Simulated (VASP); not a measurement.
# Sn (Fd-3m) in VASP: settings compared

Aim: see how the results for Sn move with the level of theory and the settings. Levels: PBEsol, HSE06, PBE0. Tasks: band structure.

Program: VASP 6.6.1. These are calculated values, not measurements. Logs are shortened: lines on timing, memory, paths and dates and some standing lists are left out, and cuts for length are marked.

## 1. Starting point

The structure is cubic, space group Fd-3m (No. 227). Conventional cell: a = 6.537 Å, b = 6.537 Å, c = 6.537 Å, α = 90.00°, β = 90.00°, γ = 90.00°. Around Sn (site symmetry -43m) lie 4 Sn at 2.83 Å.

The cell was built by a generator and needn't be a form met in nature.

## 2. Band structure, PBEsol

Contents of INCAR:

```
PREC     = Accurate       # precision mode
ENCUT    = 520            # plane-wave cutoff, eV
EDIFF    = 1E-6           # SCF threshold, eV
ISMEAR   = 0              # smearing method
SIGMA    = 0.03           # smearing width, eV
LREAL    = False          # projectors in reciprocal space
LASPH    = True           # aspherical terms in the spheres
NELM     = 80             # most SCF steps
ALGO     = Normal         # electronic algorithm
ISIF     = 2              # what is computed and relaxed
LWAVE    = False          # write WAVECAR
LCHARG   = False          # write CHGCAR
GGA      = PS             # functional
NBANDS   = 21             # bands
KPAR     = 2
```

Contents of KPOINTS:

```
Automatic mesh
0
Gamma
  6 6 6
```

Contents of POSCAR:

```
Sn                                      
1.0
    0.0000000000      3.2685833788      3.2685833788
    3.2685833788      0.0000000000      3.2685833788
    3.2685833788      3.2685833788      0.0000000000
  Sn            
     2
Direct
     0.0000000000000000    0.0000000000000000    0.0000000000000000
     0.2500000000000000    0.2500000000000000    0.2500000000000000
```

Contents of KPOINTS_OPT:

```
explicit points
9
Reciprocal
 0.0000000000  0.0000000000  0.0000000000 1
 0.3750000000  0.3750000000  0.7500000000 1
 0.5000000000  0.5000000000  0.5000000000 1
 0.6250000000  0.2500000000  0.6250000000 1
 0.5000000000  0.2500000000  0.7500000000 1
 0.5000000000  0.0000000000  0.5000000000 1
 0.4000000000  0.0000000000  0.4000000000 1
 0.4250000000  0.0000000000  0.4250000000 1
 0.4500000000  0.0000000000  0.4500000000 1
```

Potentials or basis: VASP PAW PBE potentials, release 64 (Sn_d).

The run is started by

```console
$ cat potpaw_PBE.64/Sn_d/POTCAR > POTCAR
$ mpirun -np 2 vasp_std > vasp.out
```

OUTCAR:

```text
PREC = Accurate
   ENCUT = 520
   EDIFF = 1E-6
   ISMEAR = 0
   LREAL = False
   LASPH = True
   NELM = 80
   ISIF = 2
   GGA = PS

 ion  position               nearest neighbor table
   1  0.000  0.000  0.000-   2 2.83   2 2.83   2 2.83   2 2.83
   2  0.250  0.250  0.250-   1 2.83   1 2.83   1 2.83   1 2.83

  LATTYP: Found a face centered cubic cell.
 ALAT       =     6.5371667576

  Lattice vectors:

 A1 = (   0.0000000000,   3.2685833788,   3.2685833788)
 A2 = (   3.2685833788,   0.0000000000,   3.2685833788)
 A3 = (   3.2685833788,   3.2685833788,   0.0000000000)

Analysis of symmetry for initial positions (statically):
=====================================================================
 Subroutine PRICEL returns:
 Original cell was already a primitive cell.

 Routine SETGRP: Setting up the symmetry group for a
 face centered cubic supercell.

 Subroutine GETGRP returns: Found 48 space group operations
 (whereof 24 operations were pure point group operations)
 out of a pool of 48 trial point group operations.

The static configuration has the point symmetry T_d .
 The point group associated with its full space group is O_h .

Analysis of symmetry for dynamics (positions and initial velocities):
=====================================================================
 Subroutine PRICEL returns:
 Original cell was already a primitive cell.

 Routine SETGRP: Setting up the symmetry group for a
 face centered cubic supercell.

 Subroutine GETGRP returns: Found 48 space group operations
 (whereof 24 operations were pure point group operations)
 out of a pool of 48 trial point group operations.

The dynamic configuration has the point symmetry T_d .
 The point group associated with its full space group is O_h .

 Subroutine INISYM returns: Found 48 space group operations
 (whereof 24 operations are pure point group operations),
 and found     1 'primitive' translations

----------------------------------------------------------------------------------------

                                     Primitive cell

  volume of cell :      69.8407

  direct lattice vectors                    reciprocal lattice vectors
     0.000000000  3.268583379  3.268583379    -0.152971469  0.152971469  0.152971469
     3.268583379  0.000000000  3.268583379     0.152971469 -0.152971469  0.152971469
     3.268583379  3.268583379  0.000000000     0.152971469  0.152971469 -0.152971469

[... 70 lines left out ...]
   LSORBIT =      F    spin-orbit coupling
   LASPH  =      T    aspherical Exc in radial PAW
   ENCUT  =  520.0 eV  38.22 Ry    6.18 a.u.   8.59  8.59  8.59*2*pi/ulx,y,z
   NELM   =     80;   NELMIN=  2; NELMDL= -5     # of ELM steps
   EDIFF  = 0.1E-05   stopping-criterion for ELM
   LREAL  =      F    real-space projection
   EDIFFG = 0.1E-04   stopping-criterion for IOM
   NSW    =      0    number of steps for IOM
   IBRION =     -1    ionic relax: 0-MD 1-quasi-New 2-CG
   NFREE  =      0    steps in history (QN), initial steepest desc. (CG)
   ISIF   =      2    stress and relaxation
   ISYM   =      2    0-nonsym 1-usesym 2-fastsym
   POTIM  = 0.5000    time-step for ionic-motion
   TEBEG  =    0.0;   TEEND  =   0.0 temperature during run
   PSTRESS=    0.0 pullay stress
   NELECT =      28.0000    total number of electrons
   NUPDOWN=      -1.0000    fix difference up-down
   EMIN   =  10.00;   EMAX   =-10.00  energy-range for DOS
   EFERMI =   0.00;   METHOD = LEGACY
   ISMEAR =     0;   SIGMA  =   0.03  broadening in eV -4-tet -1-fermi 0-gaus
   EFERMI_NEDOS =   21; number of points for ismear=-14 and -15
   IALGO  =     38    algorithm
   IMIX   =      4    mixing-type and parameters
     AMIX     =   0.40;   BMIX     =  1.00
     AMIX_MAG =   1.60;   BMIX_MAG =  1.00
  volume/ion in A,a.u.               =      34.92       235.65
  Fermi-wavevector in a.u.,A,eV,Ry     =   1.207141  2.281165 19.826260  1.457189
  Thomas-Fermi vector in A             =   2.342787
   LORBIT       =      0    0 simple, 1 ext, 2 COOP (PROOUT), +10 PAW based schemes
   GGA     = PS    functional components
   LHFCALC =     F    Hartree Fock is set to
   AEXX    =    0.0000 exact exchange contribution
   IVDW    =     0    specifies the selected vdW correction
   LEPSILON=     F    determine dielectric tensor
   LRPA    =     F    only Hartree local field effects (RPA)
 non-spin polarized calculation
 Gauss-broadening in eV      SIGMA  =   0.03
  energy-cutoff  :      520.00
  volume of cell :       69.84
 maximum number of plane-waves:      1895
 NGX is ok and might be reduce to    36
   NGX = 17   NGY = 17   NGZ = 17

 number of electron      27.9999987 magnetization

 Free energy of the ion-electron system (eV)
  ---------------------------------------------------
  ext. energy  EPLUGINS =         0.00000000
  ---------------------------------------------------
  free energy    TOTEN  =        -8.43034284 eV

  energy without entropy =       -8.43002940  energy(sigma->0) =       -8.43018612

 E-fermi :   5.1616     XC(G=0):  -8.9649

 val. band max:        4.9225505249   @ k =   0.1667   0.0000   0.0000
 cond. band min:       5.1615702814   @ k =   0.5000   0.0000   0.0000
 fundamental gap:      0.2390197565
 Fermi energy:         5.1615702813

 k-point     1 :       0.0000    0.0000    0.0000
  band No.  band energies     occupation
      1     -16.2874      2.00000
      2     -16.2874      2.00000
      3     -16.2874      2.00000
      4     -16.2302      2.00000
      5     -16.2302      2.00000
      6     -15.9360      2.00000
[... 373 lines left out ...]
     20      14.1515      0.00000
     21      15.3674      0.00000

------------------------ aborting loop because EDIFF is reached ----------------------------------------

  FORCE on cell =-STRESS in cart. coord.  units (eV):
  Direction    XX          YY          ZZ          XY          YZ          ZX
  --------------------------------------------------------------------------------------
  -------------------------------------------------------------------------------------
  Total        0.0180065      0.0180065      0.0180065      0.0000000      0.0000000      0.0000000
  in kB        0.4130771      0.4130771      0.4130771      0.0000000      0.0000000      0.0000000
  external PRESSURE =       0.4130771 kB  Pullay stress =       0.0000000 kB

 VOLUME and BASIS-vectors are now :
 -----------------------------------------------------------------------------
  energy-cutoff  :      520.00
  volume of cell :       69.84
      direct lattice vectors                 reciprocal lattice vectors
     0.000000000  3.268583379  3.268583379    -0.152971469  0.152971469  0.152971469
     3.268583379  0.000000000  3.268583379     0.152971469 -0.152971469  0.152971469
     3.268583379  3.268583379  0.000000000     0.152971469  0.152971469 -0.152971469

 POSITION                                       TOTAL-FORCE (eV/Angst)
 -----------------------------------------------------------------------------------
      0.00000      0.00000      0.00000        -0.000000     -0.000000     -0.000000
      1.63429      1.63429      1.63429         0.000000      0.000000      0.000000
 -----------------------------------------------------------------------------------
    total drift:                                0.000000      0.000000      0.000000

  FREE ENERGIE OF THE ION-ELECTRON SYSTEM (eV)
  ---------------------------------------------------
  free  energy   TOTEN  =        -8.4303428384 eV

  energy  without entropy=       -8.4300293998  energy(sigma->0) =       -8.43018612
```

stdout:

```text
POSCAR found type information on POSCAR Sn
 POSCAR found :  1 types and       2 ions
 scaLAPACK will be used
 -----------------------------------------------------------------------------
|                                                                             |
|                                                                             |
|     You enforced a specific xc type in the INCAR file but a different       |
|     I HOPE YOU KNOW WHAT YOU ARE DOING!                                     |
|                                                                             |
 -----------------------------------------------------------------------------

 LDA part: xc-table for (Slater+PW92), standard interpolation
 POSCAR, INCAR and KPOINTS ok, starting setup
 FFT: planning ... GRIDC
 FFT: planning ... GRID_SOFT
 FFT: planning ... GRID
 WAVECAR not read
 entering main loop
 Start KPOINTS_OPT (optional k-point list driver)
k-point batch [1-9\9]
```

Wall time 19 s (2 MPI ranks of Intel Xeon Platinum 8259CL at 2.50GHz (Skylake/Cascade Lake), shared host); peak memory 0.21 GiB.

Results:

```yaml
Free_energy: -8.4303 eV
Pressure: 0.0 GPa
Band_gap_along_the_path: none (metal or under the smearing width)
```

Caveat: the PAW data sets were made with another functional, which shifts forces and pressure a little; spin-orbit coupling is left out, which moves the levels of the heavy elements.

## 3. Band structure, HSE06

POSCAR is that of step 2.

Contents of INCAR.step1:

```
PREC     = Accurate       # precision mode
ENCUT    = 520            # plane-wave cutoff, eV
EDIFF    = 1E-5           # SCF threshold, eV
ISMEAR   = 0              # smearing method
SIGMA    = 0.03           # smearing width, eV
LREAL    = False          # projectors in reciprocal space
LASPH    = True           # aspherical terms in the spheres
NELM     = 80             # most SCF steps
ALGO     = Normal         # electronic algorithm
ISIF     = 2              # what is computed and relaxed
LWAVE    = True           # write WAVECAR
LCHARG   = False          # write CHGCAR
NBANDS   = 21             # bands
KPAR     = 2            
GGA      = PE             # functional
```

Contents of INCAR.step2:

```
PREC     = Accurate       # precision mode
ENCUT    = 520            # plane-wave cutoff, eV
EDIFF    = 1E-6           # SCF threshold, eV
ISMEAR   = 0              # smearing method
SIGMA    = 0.03           # smearing width, eV
LREAL    = False          # projectors in reciprocal space
LASPH    = True           # aspherical terms in the spheres
NELM     = 80             # most SCF steps
ALGO     = Normal         # electronic algorithm
ISIF     = 2              # what is computed and relaxed
LWAVE    = False          # write WAVECAR
LCHARG   = False          # write CHGCAR
GGA      = PE             # functional
LHFCALC  = True           # exact exchange
HFSCREEN = 0.2            # screening, 1/A
PRECFOCK = Fast         
NBANDS   = 21             # bands
KPAR     = 2            
ISTART   = 1
```

KPOINTS is that of step 2.

KPOINTS_OPT is that of step 2.

Potentials or basis: VASP PAW PBE potentials, release 64 (Sn_d).

The run is started by

```console
$ cat potpaw_PBE.64/Sn_d/POTCAR > POTCAR
$ cp INCAR.step1 INCAR
$ mpirun -np 2 vasp_std > vasp.out
$ cp INCAR.step2 INCAR
$ mpirun -np 2 vasp_std > vasp.out
```

Wall time 63 min (2 MPI ranks of Intel Xeon Platinum 8259CL at 2.50GHz (Skylake/Cascade Lake), shared host); peak memory 0.36 GiB.

Results (log left out):

```
Free energy             : -9.0547 eV
Pressure                : 0.4 GPa
Band gap along the path : none (metal or under the smearing width)
```

Levels at points of the mesh, in eV from the Fermi level:
| k point | band 10 | band 11 | band 12 | band 13 | band 14 | band 15 | band 16 | band 17 | band 18 | band 19 |
| --- | --- | --- | --- | --- | --- | --- | --- | --- | --- | --- |
| (0.00, 0.00, 0.00) | -23.49 | -11.65 | -0.30 | -0.01 | -0.01 | -0.01 | 2.60 | 2.60 | 2.60 | 5.56 |
| (0.50, 0.00, 0.00) | -23.45 | -9.87 | -6.90 | -1.29 | -1.29 | 0.33 | 3.71 | 3.71 | 6.22 | 9.15 |
| (0.50, 0.50, 0.00) | -23.43 | -8.25 | -8.25 | -2.72 | -2.72 | 1.18 | 1.18 | 8.53 | 8.53 | 10.05 |

Caveat: the PAW data sets were made with another functional, which shifts forces and pressure a little; spin-orbit coupling is left out, which moves the levels of the heavy elements.

## 4. Band structure, PBE0

POSCAR is that of step 3.

INCAR.step1 is that of step 3.

Edit INCAR.step2 of step 3 so:

```diff
@@ -14,4 +14,5 @@
 LHFCALC  = True           # exact exchange
-HFSCREEN = 0.2            # screening, 1/A
+AEXX     = 0.25           # exact-exchange fraction
 PRECFOCK = Fast         
+HFRCUT   = -1           
 NBANDS   = 21             # bands
```

KPOINTS is that of step 3.

KPOINTS_OPT is that of step 3.

Potentials or basis: VASP PAW PBE potentials, release 64 (Sn_d).

The run is started by

```console
$ cat potpaw_PBE.64/Sn_d/POTCAR > POTCAR
$ cp INCAR.step1 INCAR
$ mpirun -np 2 vasp_std > vasp.out
$ cp INCAR.step2 INCAR
$ mpirun -np 2 vasp_std > vasp.out
```

OUTCAR:

```text
PREC = Accurate
   ENCUT = 520
   EDIFF = 1E-6
   ISMEAR = 0
   LREAL = False
   LASPH = True
   NELM = 80
   ISIF = 2
   GGA = PE
   LHFCALC = True
   AEXX = 0.25
   PRECFOCK = Fast
   ISTART = 1

 ion  position               nearest neighbor table
   1  0.000  0.000  0.000-   2 2.83   2 2.83   2 2.83   2 2.83
   2  0.250  0.250  0.250-   1 2.83   1 2.83   1 2.83   1 2.83

  LATTYP: Found a face centered cubic cell.
 ALAT       =     6.5371667576

  Lattice vectors:

[... 571 lines left out ...]

------------------------ aborting loop because EDIFF is reached ----------------------------------------

  FORCE on cell =-STRESS in cart. coord.  units (eV):
  Direction    XX          YY          ZZ          XY          YZ          ZX
  --------------------------------------------------------------------------------------
  -------------------------------------------------------------------------------------
  Total        0.0838556      0.0838556      0.0838556     -0.0000000     -0.0000000     -0.0000000
  in kB        1.9236841      1.9236841      1.9236841     -0.0000000     -0.0000000     -0.0000000
  external PRESSURE =       1.9236841 kB  Pullay stress =       0.0000000 kB

 VOLUME and BASIS-vectors are now :
 -----------------------------------------------------------------------------
  energy-cutoff  :      520.00
  volume of cell :       69.84
      direct lattice vectors                 reciprocal lattice vectors
     0.000000000  3.268583379  3.268583379    -0.152971469  0.152971469  0.152971469
     3.268583379  0.000000000  3.268583379     0.152971469 -0.152971469  0.152971469
     3.268583379  3.268583379  0.000000000     0.152971469  0.152971469 -0.152971469

 POSITION                                       TOTAL-FORCE (eV/Angst)
 -----------------------------------------------------------------------------------
      0.00000      0.00000      0.00000        -0.000000     -0.000000     -0.000000
      1.63429      1.63429      1.63429         0.000000      0.000000      0.000000
 -----------------------------------------------------------------------------------
    total drift:                               -0.000012      0.000029     -0.000003

  FREE ENERGIE OF THE ION-ELECTRON SYSTEM (eV)
  ---------------------------------------------------
  free  energy   TOTEN  =        -9.9931952450 eV

  energy  without entropy=       -9.9931952450  energy(sigma->0) =       -9.99319524
```

Run time: 82 min. Hardware: 2 MPI ranks of Intel Xeon Platinum 8259CL at 2.50GHz (Skylake/Cascade Lake), shared host; peak memory 0.27 GiB.

What came out:

```yaml
Free_energy: -9.9932 eV
Pressure: 0.2 GPa
Band_gap_on_the_k_mesh: 0.35 eV, direct
Band_gap_along_the_path: 0.35 eV, direct
```

Levels at points of the mesh, in eV from the valence-band top:
```csv
k point,band 12,band 13,band 14,band 15,band 16,band 17
"(0.00, 0.00, 0.00)",-0.12,0.00,0.00,0.35,3.21,3.21
"(0.50, 0.00, 0.00)",-7.02,-1.32,-1.32,0.89,4.34,4.34
"(0.50, 0.50, 0.00)",-8.36,-2.79,-2.79,1.77,1.77,9.20
```

Caveat: the PAW data sets were made with another functional, which shifts forces and pressure a little; spin-orbit coupling is left out, which moves the levels of the heavy elements.

## 5. The runs side by side

```csv
level,screening parameter,exchange at q = 0,pressure (GPa)
PBEsol,-,-,0.0
HSE06,0.2 1/A,-,0.4
PBE0,-,truncated,0.2
```

Alike in all rows: task band structure; potentials or basis VASP PAW PBE potentials, release 64 (Sn_d); no spin polarisation; cell as given; k mesh 6 × 6 × 6; cutoff (eV) 520; smearing gaussian 0.03 eV.

The pressure there spans 0.0 GPa (PBEsol) to 0.4 GPa (HSE06); a positive pressure means that this level wants a larger cell, a negative one a smaller.

Caveats: the PAW data sets were made with another functional, which shifts forces and pressure a little; spin-orbit coupling is left out, which moves the levels of the heavy elements.

Absolute energies hang on the potentials; compare differences alone.
